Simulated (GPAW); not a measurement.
# SmO (Pm-3m) in GPAW: band structure with LDA

Aim: the band structure of SmO with LDA.

Everything below comes from runs of GPAW 26.7.0. Logs are shortened: lines on timing, memory, paths and dates and some standing lists are left out, and cuts for length are marked. The log counts tension as positive stress, the text compression.

### 1 The structure

It takes space group Pm-3m (No. 221, cubic). The conventional cell has a = 3.080 Å, b = 3.080 Å, c = 3.080 Å, α = 90.00°, β = 90.00°, γ = 90.00°. Sm (site symmetry m-3m) is surrounded by 8 O at 2.67 Å. Around O (site symmetry m-3m) lie 8 Sm at 2.67 Å.

The cell comes from a database or a generator and needn't be the stable form of this composition.

### 2 Band structure, LDA, collinear spin, ferromagnetic start

Input file run.py:

```python
from ase.dft.bandgap import bandgap
from ase.io import read, write
from ase.units import Bohr, GPa
from gpaw import GPAW, PW
from gpaw.elf import elf_from_dft_calculation

atoms = read('POSCAR')
atoms.set_initial_magnetic_moments([5.0, 0.0])

calc = GPAW(mode=PW(800),
            xc='LDA',
            kpts={'size': (7, 7, 7), 'gamma': True},
            occupations={'name': 'fermi-dirac', 'width': 0.05},
            nbands=24,
            convergence={'density': 1e-05, 'energy': 1e-05},
            maxiter=150,
            txt='gpaw.txt')
atoms.calc = calc
energy = atoms.get_potential_energy()
forces = atoms.get_forces()
stress = atoms.get_stress()
calc.write('gs.gpw')
write('result.traj', atoms)
print(f'Energy: {energy:.6f} eV')
print('Forces (eV/A):')
print(forces.round(4))
print('Stress (GPa):', (stress / GPa).round(3))
print('Moments:', calc.get_magnetic_moments().round(3))
print('Fermi level:', round(calc.get_fermi_level(), 4), 'eV')
print(f'Gap: {bandgap(calc)[0]:.4f} eV, direct: {bandgap(calc, direct=True)[0]:.4f} eV')

# fields on the real-space grid
write('density.cube', atoms, data=calc.get_pseudo_density() * Bohr**3)
write('potential.cube', atoms, data=calc.get_electrostatic_potential())
write('spin.cube', atoms, data=(calc.get_pseudo_density(spin=0) - calc.get_pseudo_density(spin=1)) * Bohr**3)
write('elf.cube', atoms, data=elf_from_dft_calculation(calc).data)

path = atoms.cell.bandpath('GXMGRX,MR', npoints=60, eps=1e-4)
bs_calc = calc.fixed_density(kpts=path, symmetry='off', nbands=34,
                             convergence={'bands': 'CBM+6.0', 'eigenstates': 1e-6}, txt='bands.txt')
bs = bs_calc.band_structure()
bs.write('bs.json')
print(f'Gap on the path: {bandgap(bs_calc)[0]:.4f} eV')
```

Input file POSCAR:

```
SmO
1.0
    3.0798380500      0.0000000000      0.0000000000
    0.0000000000      3.0798380500      0.0000000000
    0.0000000000      0.0000000000      3.0798380500
Sm O
1 1
Direct
    0.0000000000      0.0000000000      0.0000000000
    0.5000000000      0.5000000000      0.5000000000
```

Potentials or basis: the program's PAW data sets (release 1.2.1) made for this functional, pw.

On the command line:

```
$ OMP_NUM_THREADS=1 python run.py
```

gpaw.txt:

```text
__  _  _
 | _ |_)|_||  |
 |__||  | ||/\| - 26.7.0

Input parameters:
  mode=PW(ecut=800.0),
  convergence={'density': 1e-05, 'energy': 1e-05},
  kpts=MonkhorstPack(size=(7, 7, 7), gamma=True),
  maxiter=150,
  nbands=24,
  occupations=Occupations(name='fermi-dirac', width=0.05),
  xc=XC(name='LDA')

Diagonalizing LCAO Hamiltonian
Converting LCAO to pw mode
   .-------.
  /|       |
 * |       |
 | |  O    |
 | .-------.
 |/       /
 Sm------*

Atoms  # Å, Bohr magnetons
|   | symbol |        x |        y |        z |    initial magnetic moments |
|---|--------|----------|----------|----------|-----------------------------|
| 0 |     Sm | 0.000000 | 0.000000 | 0.000000 | ( 0.0000,  0.0000,  5.0000) |
| 1 |      O | 1.539919 | 1.539919 | 1.539919 | ( 0.0000,  0.0000,  0.0000) |

Unit cell  # Å
| periodic |        x |        y |        z |  lengths |    angles |
|----------|----------|----------|----------|----------|-----------|
|      yes | 3.079838 | 0.000000 | 0.000000 | 3.079838 | 90.000000 |
|      yes | 0.000000 | 3.079838 | 0.000000 | 3.079838 | 90.000000 |
|      yes | 0.000000 | 0.000000 | 3.079838 | 3.079838 | 90.000000 |

Number of symmetries: 48
Symmetry operations  # r_c * U_cc + t_c -> r_c
|    | kind |            matrix            |
|----|------|------------------------------|
|  0 |  E   |  1, 0, 0,  0, 1, 0,  0, 0, 1 |
|  1 |  σ   |  1, 0, 0,  0, 1, 0,  0, 0,-1 |
|  2 |  σ   |  1, 0, 0,  0, 0, 1,  0, 1, 0 |
|  3 |  C4  |  1, 0, 0,  0, 0, 1,  0,-1, 0 |
|  4 |  C4  |  1, 0, 0,  0, 0,-1,  0, 1, 0 |
|  5 |  σ   |  1, 0, 0,  0, 0,-1,  0,-1, 0 |
|  6 |  σ   |  1, 0, 0,  0,-1, 0,  0, 0, 1 |
|  7 |  C2  |  1, 0, 0,  0,-1, 0,  0, 0,-1 |
|  8 |  σ   |  0, 1, 0,  1, 0, 0,  0, 0, 1 |
|  9 |  C2  |  0, 1, 0,  1, 0, 0,  0, 0,-1 |
| 10 |  C3  |  0, 1, 0,  0, 0, 1,  1, 0, 0 |
| 11 |  S6  |  0, 1, 0,  0, 0, 1, -1, 0, 0 |
| 12 |  S6  |  0, 1, 0,  0, 0,-1,  1, 0, 0 |
| 13 |  C3  |  0, 1, 0,  0, 0,-1, -1, 0, 0 |
| 14 |  C4  |  0, 1, 0, -1, 0, 0,  0, 0, 1 |
| 15 |  S4  |  0, 1, 0, -1, 0, 0,  0, 0,-1 |
| 16 |  C3  |  0, 0, 1,  1, 0, 0,  0, 1, 0 |
| 17 |  S6  |  0, 0, 1,  1, 0, 0,  0,-1, 0 |
| 18 |  σ   |  0, 0, 1,  0, 1, 0,  1, 0, 0 |
| 19 |  C4  |  0, 0, 1,  0, 1, 0, -1, 0, 0 |
| 20 |  C2  |  0, 0, 1,  0,-1, 0,  1, 0, 0 |
| 21 |  S4  |  0, 0, 1,  0,-1, 0, -1, 0, 0 |
| 22 |  S6  |  0, 0, 1, -1, 0, 0,  0, 1, 0 |
| 23 |  C3  |  0, 0, 1, -1, 0, 0,  0,-1, 0 |
| 24 |  S6  |  0, 0,-1,  1, 0, 0,  0, 1, 0 |
| 25 |  C3  |  0, 0,-1,  1, 0, 0,  0,-1, 0 |
| 26 |  C4  |  0, 0,-1,  0, 1, 0,  1, 0, 0 |
| 27 |  σ   |  0, 0,-1,  0, 1, 0, -1, 0, 0 |
| 28 |  S4  |  0, 0,-1,  0,-1, 0,  1, 0, 0 |
| 29 |  C2  |  0, 0,-1,  0,-1, 0, -1, 0, 0 |
| 30 |  C3  |  0, 0,-1, -1, 0, 0,  0, 1, 0 |
| 31 |  S6  |  0, 0,-1, -1, 0, 0,  0,-1, 0 |
| 32 |  C4  |  0,-1, 0,  1, 0, 0,  0, 0, 1 |
| 33 |  S4  |  0,-1, 0,  1, 0, 0,  0, 0,-1 |
| 34 |  S6  |  0,-1, 0,  0, 0, 1,  1, 0, 0 |
| 35 |  C3  |  0,-1, 0,  0, 0, 1, -1, 0, 0 |
| 36 |  C3  |  0,-1, 0,  0, 0,-1,  1, 0, 0 |
| 37 |  S6  |  0,-1, 0,  0, 0,-1, -1, 0, 0 |
| 38 |  σ   |  0,-1, 0, -1, 0, 0,  0, 0, 1 |
| 39 |  C2  |  0,-1, 0, -1, 0, 0,  0, 0,-1 |
| 40 |  σ   | -1, 0, 0,  0, 1, 0,  0, 0, 1 |
| 41 |  C2  | -1, 0, 0,  0, 1, 0,  0, 0,-1 |
| 42 |  C2  | -1, 0, 0,  0, 0, 1,  0, 1, 0 |
| 43 |  S4  | -1, 0, 0,  0, 0, 1,  0,-1, 0 |
| 44 |  S4  | -1, 0, 0,  0, 0,-1,  0, 1, 0 |
| 45 |  C2  | -1, 0, 0,  0, 0,-1,  0,-1, 0 |
| 46 |  C2  | -1, 0, 0,  0,-1, 0,  0, 0, 1 |
| 47 |  i   | -1, 0, 0,  0,-1, 0,  0, 0,-1 |

BZ-sampling:
  Number of BZ points: 343
  Number of IBZ points: 20

  Monkhorst-Pack size: [7, 7, 7]
  Monkhorst-Pack shift: [0, 0, 0]

K-points  # in reciprocal-cell coordinates
|     |                                coordinates |     weight |
|-----|--------------------------------------------|------------|
|   0 | (  0.00000000,   0.00000000,   0.00000000) | 0.00291545 |
|   1 | (  0.14285714,   0.00000000,   0.00000000) | 0.01749271 |
|   2 | (  0.14285714,   0.14285714,   0.00000000) | 0.03498542 |
|   3 | (  0.14285714,   0.14285714,   0.14285714) | 0.02332362 |
|   4 | (  0.28571429,   0.00000000,   0.00000000) | 0.01749271 |
|   5 | (  0.28571429,   0.14285714,   0.00000000) | 0.06997085 |
|   6 | (  0.28571429,   0.14285714,   0.14285714) | 0.06997085 |
|   7 | (  0.28571429,   0.28571429,   0.00000000) | 0.03498542 |
|   8 | (  0.28571429,   0.28571429,   0.14285714) | 0.06997085 |
|   9 | (  0.28571429,   0.28571429,   0.28571429) | 0.02332362 |
| ... |                                            |            |
|  19 | (  0.42857143,   0.42857143,   0.42857143) | 0.02332362 |

Plane wave coefficients: 1511
Cutoff: 800.0 eV

Spin-components: 2 (collinear spins)
Bands:           24
Projectors:      13
Spin-degeneracy: 1
Datatype:        complex128

Parallelization:
  kpt:    1
  domain: 1
  band:   1

Density:
  Valence electrons: 22.0
  Components: 2
  Grid points: [21 21 21]
  Charge: 0.0  # |e|

Potential:
  Grid points: [21 21 21]

species:
  Sm:
    name:    Samarium
    Z:       62.0
    valence: 16
    core:    46
    charge:  0.0  # [|e|]
    compensation charges:
      type: gauss
      rc: 0.35  # [Å]
      lmax: 2
    cutoffs:
      filter: 1.17  # [Å]
      core: 1.96  # [Å]
    projectors
    | kind |    occ | energy [eV] | rcut [Å] |
    |------|--------|-------------|----------|
    |   5s |  2.000 |     -43.393 |    1.164 |
    |   6s |  2.000 |      -3.722 |    1.164 |
    |   5p |  6.000 |     -23.324 |    1.164 |
    |   6p |  0.000 |      -1.255 |    1.164 |
    |   5d |  0.000 |      -1.833 |    1.164 |
    |   4f |  6.000 |      -2.662 |    1.164 |
    |    d |        |      25.379 |    1.164 |
    |    f |        |      24.549 |    1.164 |

    Using partial waves for Sm as LCAO basis

  O:
    name:    Oxygen
    Z:       8.0
    valence: 6
    core:    2
    charge:  0.0  # [|e|]
    compensation charges:
      type: gauss
      rc: 0.21  # [Å]
      lmax: 2
    cutoffs:
      filter: 1.17  # [Å]
      core: 0.83  # [Å]
    projectors
    | kind |    occ | energy [eV] | rcut [Å] |
    |------|--------|-------------|----------|
    |   2s |  2.000 |     -23.752 |    0.688 |
    |   2p |  4.000 |      -9.195 |    0.598 |
    |    s |        |       3.459 |    0.688 |
    |    p |        |      18.016 |    0.598 |
    |    d |        |       0.000 |    0.619 |

    Using partial waves for O as LCAO basis

Reference energy: -285569.357159  # eV

eigensolver:
  PPCG
  Converge bands: occupied
  niter=2

density mixing:
  MSR1-Mixer
  Pratt-step length: 0.05
  Maximum mixing coefficient: 0.75
  Old densities: 10
  SVD Regularization: 0.005
  Good broyden scale: 1.0
  Trust region scale: 1.0
  Backstep threshold: 4.0
  History deletion threshold: 6.0
  Fourier metric: weight=20.0, sigma=0.015

occupation numbers:
  Fermi-Dirac:
    width: 0.0500  # eV

poisson solver:
  ecut: 6400.0  # eV

xc functional:
  name: None

convergence criteria:
- Maximum integral of absolute [dens]ity change: 1e-05 electrons / valence electron
- Maximum [total energy] change in last 3 cyles: 1e-05 eV / valence electron
- Maximum integral of absolute [eigenst]ate change: 4e-08 eV^2 / valence electron
maximum number of iterations: 150

SCF iterations
|iter     | |      energy | eigst |  dens |  magmom |
|---------|-|-------------|-------|-------|---------|
|iter:   1| |  -23.662557 | +0.01 |       |  +5.0074|
|iter:   2| |  -20.203501 | -1.23 | -0.56 |  +4.9546|
|iter:   3| |  -19.482965 | -1.74 | -0.98 |  +5.0126|
|iter:   4| |  -19.296999 | -1.73 | -1.07 |  +5.1949|
|iter:   5| |  -19.323758 | -3.60 | -1.13 |  +5.3809|
|iter:   6| |  -19.307145 | -2.95 | -1.22 |  +5.6212|
|iter:   7| |  -19.315473 | -2.96 | -1.53 |  +5.8896|
|iter:   8| |  -19.315353 | -4.58 | -2.16 |  +5.9273|
|iter:   9| |  -19.315383c| -5.15 | -2.49 |  +5.9531|
|iter:  10| |  -19.315496c| -6.53 | -3.20 |  +5.9528|
|iter:  11| |  -19.315462c| -6.30 | -3.48 |  +5.9538|
|iter:  12| |  -19.315477c| -7.96c| -3.94 |  +5.9537|
|iter:  13| |  -19.315473c| -8.22c| -4.35 |  +5.9538|
|iter:  14| |  -19.315474c| -8.74c| -5.07c|  +5.9537|

Converged in 14 steps
Energy contributions relative to reference atoms: (reference = -285569.357159)

Energy contributions:
  Kinetic:          -3.379791
  Coulomb:           3.222717
  Zero:              0.693688
  External:          0.000000
  Xc:              -19.812767
  Entropy:          -0.078643
  Spinorbit:         0.000000
  ----------------------------
  Free energy:     -19.354796
  Extrapolated:    -19.315474

dipole moment: (-17.562073, -17.562073, -17.562073)  # |e|*Ang

Total magnetic moment: (0.000000, 0.000000, 5.953697)

Local magnetic moments
|        x |        y |         z |
|----------|----------|-----------|
| 0.000000 | 0.000000 |  5.597927 |  # Sm   0
| 0.000000 | 0.000000 | -0.050124 |  # O    1

Fermi level: 12.294
Eigenvalues  # (at kpt = [0.000, 0.000, 0.000])
| band index |      eig [eV] | occ [0-1] |      eig [eV] | occ [0-1] |
|------------|---------------|-----------|---------------|-----------|
|          0 |       -28.032 |     1.000 |       -25.566 |     1.000 |
|        ... |               |           |               |           |
|          4 |        -6.116 |     1.000 |        -4.699 |     1.000 |
|          5 |         9.122 |     1.000 |         9.231 |     1.000 |
|          6 |         9.122 |     1.000 |         9.231 |     1.000 |
|          7 |         9.122 |     1.000 |         9.231 |     1.000 |
|          8 |        10.891 |     1.000 |        11.907 |     1.000 |
|          9 |        10.891 |     1.000 |        11.907 |     1.000 |
[... 8 lines left out ...]
|         18 |        19.653 |     0.000 |        20.896 |     0.000 |
|         19 |        19.653 |     0.000 |        20.896 |     0.000 |
|        ... |               |           |               |           |
|         23 |        30.731 |     0.000 |        31.566 |     0.000 |

No gap
No difference between direct/indirect transitions

Forces  # eV/Ang
|        x |        y |        z |
|----------|----------|----------|
| -0.00000 |  0.00000 | -0.00000 |  # Sm   0
|  0.00000 | -0.00000 |  0.00000 |  # O    1

Stress tensor  # eV/Ang^3
|         x |         y |        z |
|-----------|-----------|----------|
|  0.068786 | -0.000000 | 0.000000 |
| -0.000000 |  0.068786 | 0.000000 |
|  0.000000 |  0.000000 | 0.068786 |

# Writing to gs.gpw (mode='')
```

Wall time 1.8 min (1 thread of Arm Neoverse V1, shared host); peak memory 0.35 GiB.

What came out:

* Free energy: -19.3548 eV
* Pressure: -11.0 GPa
* Band gap along the path: none (metal or under the smearing width)
* Net moment: 5.95 μB per cell
* Site moments: Sm +5.60; O -0.05 μB

Levels at the corners of the path, in eV from the Fermi level:
Spin up:
```
point  band 11  band 12  band 13  band 14  band 15  band 16  band 17  band 18
    Γ    -0.31    -0.31    -0.31    -0.09     0.15     0.15     0.15     1.61
    X    -0.28    -0.24    -0.24    -0.18     0.07     0.07     4.01     6.03
    M    -0.08    -0.08     0.05     0.08     0.23     0.25     0.92     3.95
    Γ    -0.31    -0.31    -0.31    -0.09     0.15     0.15     0.15     1.61
    R    -0.30    -0.19     0.00     0.00     0.00     5.06     5.06     5.06
    X    -0.28    -0.24    -0.24    -0.18     0.07     0.07     4.01     6.03
    M    -0.08    -0.08     0.05     0.08     0.23     0.25     0.92     3.95
    R    -0.30    -0.19     0.00     0.00     0.00     5.06     5.06     5.06
```
Spin down:
| point | band 6 | band 7 | band 8 | band 9 | band 10 | band 11 |
| --- | --- | --- | --- | --- | --- | --- |
| Γ | -3.06 | -3.06 | -3.06 | -0.39 | -0.39 | 2.40 |
| X | -5.97 | -3.77 | -3.77 | 0.87 | 2.72 | 3.12 |
| M | -4.01 | -4.01 | -3.21 | 1.36 | 1.68 | 3.24 |
| Γ | -3.06 | -3.06 | -3.06 | -0.39 | -0.39 | 2.40 |
| R | -6.18 | -6.18 | -6.18 | 3.43 | 3.43 | 3.43 |
| X | -5.97 | -3.77 | -3.77 | 0.87 | 2.72 | 3.12 |
| M | -4.01 | -4.01 | -3.21 | 1.36 | 1.68 | 3.24 |
| R | -6.18 | -6.18 | -6.18 | 3.43 | 3.43 | 3.43 |

Caveat: one-centre terms of the f shell are cut off; the magnetic or orbital state may not be the lowest; spin-orbit coupling is left out, which moves the levels of the heavy elements; without U or exact exchange the f levels are misplaced, which can close gaps and shift moments and volumes. The state reached can hang on the start; a lower one may exist.
